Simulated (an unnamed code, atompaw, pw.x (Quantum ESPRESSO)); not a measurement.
# From atom to crystal: PAW (atompaw) potential for hydrogen

hydrogen, PAW, made with atompaw 4.2.0.5 (PBEsol, scalar-relativistic). Core none, reference 1s1. Waves: 1s (bound): rc 1.15 bohr; 1s channel at 3.5 Ry: rc 1.30 bohr; 2p channel at 0.15 Ry: rc 1.30 bohr; 2p channel at 1.8 Ry: rc 1.30 bohr. Local part: bessel scheme, radius 0.90 bohr. Core correction: none. Augmentation charge: gaussian compensation charge, radius 1.30 bohr; PAW radius 1.30 bohr; waves and projectors: modrrkj vanderbiltortho.

Atomic tests: cutoffs needed: 15 Ry and 21 Ry (the cutoffs (Ry, on a coarse ladder) from which the occupation-weighted sum of valence levels, in a spherical-Bessel basis at the reference potential, stays within 10 and 1 mRy of its value at 400 Ry); ghost test: no extra level below or beside the all-electron valence levels (s, p, d, f tested) (spherical-Bessel basis up to 400 Ry, 20 bohr box); lowest eigenvalue of the overlap operator: 0.07 (p channel).

Crystal test: bcc H in pw.x 7.5, no spin, 18³ k-points, Fermi–Dirac smearing 0.01 Ry, cutoffs 40/400 Ry. The reference is all-electron LAPW (unnamed code) with the same functional, mesh and smearing; V0 and B0 come from Birch–Murnaghan fits to the pressures at five volumes. Errors are pseudo minus all-electron; Δ is the rms difference of the E(V) curves that follow from these fits, minima aligned, over ±6 % about the mean V0. Mesh and smearing are coarse, so the numbers serve the comparison and aren't converged zero-temperature values; the lattice is a test structure that the element need not adopt.

```tsv
V (Å³/atom)	P all-electron (GPa)	P pseudo (GPa)
2.828	3.50	6.41
2.903	0.38	3.22
2.977	-2.42	0.35
3.051	-4.93	-2.24
3.126	-7.19	-4.56
```

All-electron: a0 = 1.799 Å (V0 = 2.91 Å³/atom), B0 = 114.0 GPa.

Pseudopotential: mean pressure error (GPa): +2.77; a0 (Å): 1.814; a0 error (%): +0.84; B0 error (%): -5.4; Δ (meV/atom): 1.8. This is a poor potential for the solid.

**Question.** At the middle volume, how do free energy and pressure move when the wave cutoff is lowered (ecutrho held at 400 Ry)?

**Answer.**

```json
{"cutoff (Ry)": "18", "shift of F (meV/atom)": "+108.3", "shift of P (GPa)": "-11.80"}
{"cutoff (Ry)": "24", "shift of F (meV/atom)": "+30.5", "shift of P (GPa)": "-4.42"}
{"cutoff (Ry)": "32", "shift of F (meV/atom)": "+3.8", "shift of P (GPa)": "-0.51"}
```

The run at the middle volume (195 k-points, 7 iterations) took about 2.8 s on one core of a shared host (Intel(R) Xeon(R) Platinum 8259CL CPU @ 2.50GHz, 96 threads, 755 GiB, load 34).
